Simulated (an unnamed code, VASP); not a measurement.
**CdTe in VASP and in the unnamed code**

```
Cd Te
1.0
     3.00999    0.00000    0.00000
     0.00000    3.00999    0.00000
     0.00000    0.00000   31.57000
Cd Te
1 1
Direct
  0.00000 0.00000 0.23764
  0.00000 0.00000 0.33252
```

Alike in both runs: functional PBE; dispersion D3(BJ); k mesh 6 × 6 × 1; occupations gaussian, width 0.1 eV; no spin polarisation.

The unnamed code relaxed the structure, and its values are those at the end. VASP's run is a single point on that final structure, the one shown.

|  | VASP | unnamed code |
| --- | --- | --- |
| version | VASP 6.6.1 | unnamed code |
| potentials or method | VASP PAW PBE potentials, release 64 (Cd, Te) | scalar-relativistic, plane waves, PAW |
| plane-wave cutoff (eV) | 520 | 420 |
| valence electrons in the cell | 18 | 36 |

|  | VASP | unnamed code | unnamed code less VASP |
| --- | --- | --- | --- |
| gap on the k mesh at the Fermi level (eV) | none | none | - |
| rms of the force components (eV/Å) | 0.013 | 0.006 | -0.0070 |

A gap of «none» marks a metal or a gap that the smearing closes. The functional is the same, so the differences come from potentials, cutoffs and numerics. The two sets of potentials don't hold the same shells in valence. The unnamed code warned: «slab_cell_height_set».

Spin-orbit coupling is left out, which matters for the levels of Te.

How long it took:

- unnamed code: 67 s of wall time on 1 thread of an Intel Xeon Platinum 8488C (Sapphire Rapids), started by `dft run input.yaml --threads 1 --pin off --max-ram 2048MiB --backend cpu --events-out ev --progress --plain --runs-dir out`.

Each run was timed once on a host shared with other jobs, which can slow it. The unnamed code's time covers its whole relaxation, of 7 steps. The unnamed code was a development build.
